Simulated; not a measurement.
# Structure search for HfH3F

The calculation used DFT PBE, scalar-relativistic, plane waves, PAW. Settings: cutoff 420 eV, Γ-centred meshes spaced at most about 0.3 Å⁻¹, and about 0.25 Å⁻¹ or finer for metals (2π included), Gaussian smearing. No spin polarisation.

The zero of energy is the elements' standard structures at the same level (F₂, H₂ as molecules); no fitted shifts are applied.

All energies are static (0 K, no zero-point motion). Only the structures computed here compete, so a lower one can exist. No dispersion correction is applied, so the spacing and binding between layers, chains or molecules are poorly described (Amm2), and this can change margins and order among such cells. These runs have no spin–orbit coupling, which can matter for Hf. Kohn–Sham gaps at this level usually fall short of measured ones. With hydrogen, zero-point motion can shift formation energies by some tens of meV/atom.

Invented guesses were relaxed alike, and ends that match in structure were merged. ΔE counts from the first row. Coordination counts F or H atoms around Hf (for each partner element, those within 1.25 times its shortest distance or 1.15 times the sum of covalent radii, where it is the nearest in units of that sum or under 1.3; a plus sign parts groups by distance over the sum of covalent radii). The ends were matched against large subsets of the Crystallography Open Database and the Materials Project, so a missing match doesn't prove that a structure is unreported.

| # | reached from | type and space group | atoms | Å³/atom | coordination | ΔE (meV/atom) | gap on mesh (eV) | in databases |
| --- | --- | --- | --- | --- | --- | --- | --- | --- |
| 1 | a relaxed cell, shaken at random and relaxed again | Cm (No. 8) | 10 | 9.8 | Hf 9 | 0 | 3.22 | no match |
| 2 | KGeCl3 type (Cm), changed on relaxing | Imm2 (No. 44) | 5 | 8.2 | Hf 9 | 251 | 2.16 | no match |
| 3 | BaTiO3 type (Amm2) | Amm2 (No. 38) | 5 | 12.8 | Hf 7 | 299 | 2.08 | no match |
| 4 | KClO3 type (R3m) | R3m (No. 160) | 5 | 8.2 | Hf 4+3 | 355 | 1.78 | no match |
| 5 | LaCuO3 type (P4/mmm), changed on relaxing | antiperovskite, Pm-3m (No. 221) | 5 | 10.6 | Hf 6 | 638 | 1.06 | no match |
| 6 | LaCuO3 type (P4/mmm) | P4/mmm (No. 123) | 5 | 8.6 | Hf 4+8 | 1459 | 0.00 | no match |
| 7 | CdNi3C type (Pm-3m) | antiperovskite, Pm-3m (No. 221) | 5 | 8.4 | Hf 12 | 1506 | 0.00 | no match |

The lowest: Space group Cm (No. 8), monoclinic, a = 9.683 Å, b = 3.141 Å, c = 6.986 Å, β = 113.3°. Hf on its first site has 7 H at 1.95–2.09 Å, 2 F at 2.14 Å, 1 H at 3.09 Å and 2 Hf at 3.14 Å; around Hf on its second site lie 7 H at 1.99–2.06 Å, 2 F at 2.11 Å and 2 Hf at 3.14 Å; H on its first site has 2 Hf at 1.95–1.99 Å and 6 H at 2.21–2.32 Å; around H on its second site lie 2 Hf at 1.99 Å and 4 H at 2.33 Å; F on its first site is surrounded by 2 Hf at 2.11 Å, 7 H at 2.41–2.58 Å and 1 F at 2.56 Å; 5 more sites not described. Its energy over the elements is −1.062 eV/atom. It lies below the elements, which doesn't yet make it stable against other compounds or structures. An observed structure of this formula, if there is one, may be missing.

```
CELL_PARAMETERS angstrom
4.84148 -1.57072 0.00000
4.84148 1.57072 0.00000
-2.76208 0.00000 6.41662
ATOMIC_POSITIONS crystal
Hf 0.10251 0.10251 0.05397
Hf 0.90161 0.90161 0.44554
H 0.99186 0.99186 0.23461
H 0.96476 0.96476 0.75329
H 0.67701 0.67701 0.26866
H 0.30686 0.30686 0.52321
H 0.32559 0.32559 0.23836
H 0.47320 0.47320 0.00349
F 0.55999 0.55999 0.53870
F 0.69732 0.69732 0.93639
```

The second: Space group Imm2 (No. 44), orthorhombic, a = 3.270 Å, b = 5.144 Å, c = 4.855 Å. Hf is surrounded by 1 H at 1.80 Å, 4 H at 2.07 Å, 2 F at 2.16 Å, 2 H at 2.27 Å and 2 F at 2.77 Å; around H on a site of symmetry m lie 1 H at 1.84 Å, 2 Hf at 2.07 Å, 2 H at 2.09 Å, 1 H at 2.23 Å, 1 Hf at 2.27 Å, 3 F at 2.33–2.46 Å and 1 F at 2.73 Å; around H on a site of symmetry mm2 lie 1 Hf at 1.80 Å, 4 H at 2.09 Å, 2 H at 2.23 Å, 2 F at 2.32 Å and 2 F at 2.69 Å; F is surrounded by 2 Hf at 2.16 Å, 8 H at 2.32–2.46 Å, 4 H at 2.69–2.73 Å and 2 Hf at 2.77 Å. Counting F or H atoms around Hf, the first and the second both have Hf 9. Shaken at random and relaxed again, row 3 falls into row 1, 299 meV/atom lower, so it is a saddle point or a shallow minimum. Cells without such a test can be saddle points.

```
Hf H F
1.0
    -1.63514    2.57194    2.42765
     1.63514   -2.57194    2.42765
     1.63514    2.57194   -2.42765
Hf H F
1 3 1
Direct
  0.39955 0.89955 0.50000
  0.75844 0.57946 0.17899
  0.76977 0.26977 0.50000
  0.40047 0.57946 0.82101
  0.10872 0.10872 0.00000
```

Some candidate types were left out of the draw beforehand, so a known form may be missing.
